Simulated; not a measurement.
# Li: energy above lowest point and pressure against volume per atom

Results calculated with a development build, not measured. Equation of state of a cubic crystal from periodic Kohn-Sham density functional theory without spin; pressure corrected for the finite basis.

Cell of the first row (space group Fm-3m, No. 225):
```
Li
1.0
      0.0000     2.1179     2.1179
      2.1179     0.0000     2.1179
      2.1179     2.1179     0.0000
Li
1
Direct
  0.00000 0.00000 0.00000
```

Settings of every row: formula Li; structure type fcc; functional PBE; spin treatment none; k mesh 15x15x15; occupation method fermi-dirac; occupation width 0.061225619 eV; wave cutoff 420 eV; datasets soft-1 PAW; density cutoff ratio 4.

Limits: a cubic model structure, not a phase known at ambient conditions; modest k-mesh, values are not fully converged in k.

| row | volume per atom (Å³) | energy above lowest point (meV/atom) | pressure (GPa) |
| --- | --- | --- | --- |
| 1 | 19 | 3.59 | 0.972 |
| 2 | 19.404 | 1.58 | 0.626 |
| 3 | 19.809 | ? | ? |
| 4 | 20.213 | 0 | 0.02 |
| 5 | 20.617 | 0.29 | -0.246 |
| 6 | 21.021 | 1.22 | -0.49 |
| 7 | 21.426 | 2.75 | -0.714 |

Question: what energy above lowest point and pressure should row 3 give?

Worked fit of energy above lowest point. Take u = (V_r/V)^(2/3) − 1 with V_r = 20.415 Å³ an atom, which is twice the finite (Eulerian) strain; such expansions in the strain, on which the Birch-Murnaghan equation of state is built, carry the rest volume and the bulk modulus. The shown rows have u = 0.04905, 0.03444, 0.00665, -0.00654, -0.01931, -0.03171. Least squares give energy above lowest point = 0.06 − 22.3 × u + 1951.5 × u² − 613 × u³ meV/atom; a parabola predicts inner rows, each left out in turn, worse (root mean square 0.013 against 0.005 meV/atom). All shown rows lie on it to the printed digit. Its lowest point lies at u = 0.0057, or V = 20.24 Å³ an atom, and the curvature there gives the bulk modulus at fixed shape and fractions, B = (4/9)(1 + u)² E″(u)/V = 13.8 GPa. The withheld row has u = 0.02029, so the fit gives 0.06 − 22.3 × (0.02029) + 1951.5 × (0.02029)² − 613 × (0.02029)³ = 0.41 meV/atom.

The calculation gave 0.41 meV/atom. The fit meets it to the printed digit.

Worked fit of pressure. Take u = (V_r/V)^(2/3) − 1 with V_r = 20.415 Å³ an atom, which is twice the finite (Eulerian) strain; such expansions in the strain, on which the Birch-Murnaghan equation of state is built, carry the rest volume and the bulk modulus. The shown rows have u = 0.04905, 0.03444, 0.00665, -0.00654, -0.01931, -0.03171. Least squares give pressure = −0.1162 + 20.155 × u + 41.2 × u² GPa; a straight line predicts inner rows, each left out in turn, worse (root mean square 0.026 against 0.00072 GPa). The rows lie off it by 0.000, -0.001, 0.000, 0.000, 0.000, 0.000. The pressure vanishes at u = 0.0057, or V = 20.24 Å³ an atom, and there the bulk modulus at fixed shape and fractions is B = −V dP/dV = (2/3)(1 + u) dP/du = 13.8 GPa. The withheld row has u = 0.02029, so the fit gives −0.1162 + 20.155 × (0.02029) + 41.2 × (0.02029)² = 0.310 GPa.

The calculation gave 0.31 GPa. The fit meets it to the printed digit.
